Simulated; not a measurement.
Structure relaxation of Li₂Ca₃Hf

The calculation used DFT PBE, scalar-relativistic, plane waves, PAW. Cutoff 420 eV, Γ-centred k mesh, Gaussian smearing, no spin polarisation in the final step.

The start puts Li₂Ca₃Hf on the sites of a reported LaAl3Pd2 cell (P6/mmm, No. 191), with Hf in place of La, Li in place of Pd, Ca in place of Al, at a guessed volume.

```yaml
crystal:
  lattice:
    - [5.78327, 0.00000, 0.00000]
    - [-2.89164, 5.00846, 0.00000]
    - [0.00000, 0.00000, 4.43779]
  atoms:
    - { symbol: Li, position: [0.33333, 0.66667, 0.00000] }
    - { symbol: Li, position: [0.66667, 0.33333, 0.00000] }
    - { symbol: Ca, position: [0.50000, 0.00000, 0.50000] }
    - { symbol: Ca, position: [0.50000, 0.50000, 0.50000] }
    - { symbol: Ca, position: [0.00000, 0.50000, 0.50000] }
    - { symbol: Hf, position: [0.00000, 0.00000, 0.00000] }
```

Cell and atoms relax at zero pressure; the relaxation can't lower the symmetry of the start. After a coarse first stage the cell is made exact in the group found at 0.06 Å.

Energies over the elements count from the elements' standard structures at the same level, with no empirical corrections.

(1) What does it relax into?

(2) What are its volume, energy, density and gap?

## Answers

(1) It keeps P6/mmm (No. 191). Conventional cell: a = 6.652 Å, c = 4.865 Å. Li has 6 Ca at 3.10 Å, 3 Hf at 3.84 Å and 3 Li at 3.84 Å; around Ca lie 4 Li at 3.10 Å and 4 Ca at 3.33 Å; Hf has 6 Li at 3.84 Å and 12 Ca at 4.12 Å (next Hf at 4.87 Å).

```xyz
6
Lattice="6.6523 0.0000 0.0000 -3.3261 5.7610 0.0000 0.0000 0.0000 4.8652" Properties=species:S:1:pos:R:3 pbc="T T T"
Li    0.0000    3.8407    0.0000
Li    3.3261    1.9203    0.0000
Ca    3.3261    0.0000    2.4326
Ca    1.6631    2.8805    2.4326
Ca   -1.6631    2.8805    2.4326
Hf    0.0000    0.0000    0.0000
```

(2) The volume per atom is 31.08 Å³ and the density is 2.78 g/cm³. The energy over the elements is 0.74 eV/atom and the gap on the 6×6×8 mesh is 0 eV (a metal).

The final run used a 6×6×8 mesh on its 6-atom cell and 0.10 eV smearing. The k mesh leaves about 4 meV/atom of noise in metals. Spin–orbit coupling is left out. Symmetry constrained the relaxation, so the result can be a saddle point. The steps took about 30 core-seconds in all.

Cost: 3 runs of about 0.51 core-minutes in all, on AMD EPYC 9R45 (Zen 5) (shared hosts).